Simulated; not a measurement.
Theory: DFT PBE, scalar-relativistic, plane waves, PAW. Settings: cutoff 420 eV, Γ-centred meshes spaced at most about 0.3 Å⁻¹, and about 0.25 Å⁻¹ or finer for metals (2π included), Gaussian smearing. No spin polarisation.

These are static total energies at zero pressure.

Two forms of Si2SnSe2 were relaxed alike.

A. Space group P4mm (No. 99), tetragonal, a = 5.153 Å, c = 5.394 Å. Around Si lie 1 Se at 2.19 Å and 2 Sn at 3.00 Å; around Sn lie 4 Si at 3.00 Å and 4 Se at 3.07 Å; Se has 1 Si at 2.19 Å and 2 Sn at 3.07 Å.

B. Space group P-3m1 (No. 164), trigonal, a = 4.085 Å, c = 8.917 Å. Around Si lie 1 Se at 2.33 Å and 3 Si at 2.45 Å; Sn is surrounded by 6 Se at 2.96 Å; around Se lie 1 Si at 2.33 Å and 3 Sn at 2.96 Å.

Question: Which would you expect to be lower, and how large is the difference?

Answer: B is lower, by 0.58 eV/atom. A has space group P4mm (No. 99), 28.6 Å³/atom and no gap on its mesh; B has space group P-3m1 (No. 164), 25.8 Å³/atom and a gap of 0.12 eV. The shortest distance is 2.19 Å (Si–Se) in A and 2.33 Å (Si–Se) in B. B holds Si–Si nets (shortest 2.45 Å); in A the shortest Si–Si distance is 3.64 Å. The denser one is the lower, and pressure would at first widen the difference. Both come from invented guesses.

Kohn–Sham gaps at this level usually fall short of measured ones. Cells relaxed within their symmetry can be saddle points.
